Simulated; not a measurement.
# TaAl3: rattling a relaxed structure

The cell was reached from a generator's guess, though it ends in a space group that the part of the Crystallography Open Database at hand lists for this formula.

Method: DFT PBE, scalar-relativistic, plane waves, PAW. Plane waves to 420 eV, a k mesh through Γ of 14×14×14 on the computed 4-atom cell and Gaussian smearing (0.10 eV); no spin polarisation.

The cell below (4 atoms, space group I4/mmm (No. 139)) is relaxed within its symmetry.

```
Ta Al
1.0
    -1.92922    1.92922    4.28380
     1.92922   -1.92922    4.28380
     1.92922    1.92922   -4.28380
Ta Al
1 3
Direct
  0.00000 0.00000 0.00000
  0.75000 0.25000 0.50000
  0.25000 0.75000 0.50000
  0.50000 0.50000 0.00000
```

For the test a repeat of it with 8 atoms (edges 3.86, 5.08, 7.45 Å) was strained at random (σ = 1.5 % a component), the atoms were moved at random (σ = 0.10 Å), and all was relaxed again on a coarse 6×6×6 mesh (in the run’s order of axes) with 0.20 eV smearing, with no symmetry imposed.

Spin–orbit coupling, which can matter for Ta, is left out.

Question: What happens?

Answer: It returns, within 1 meV/atom of the unmoved cell on that mesh and with the same symmetry when read at 0.1 Å (Immm at 0.01 Å, so small strains and shifts remain). No instability shows in this cell; modes of other wave vectors, which need another repeat, aren't tested.

Wall time of the runs, where recorded: PBE single point (8 atoms), 13 s; PBE cell relaxation (2 runs, 4 to 8 atoms), 55 s to 3 min each. They ran on one thread of Arm Neoverse V2. Launch command: `dft run input.yaml --threads 1 --pin off --max-ram 2560MiB --backend cpu --events-out ev --progress --plain --runs-dir out`. This isn't a like-for-like benchmark. The hosts were shared with other jobs. The program was a development build.
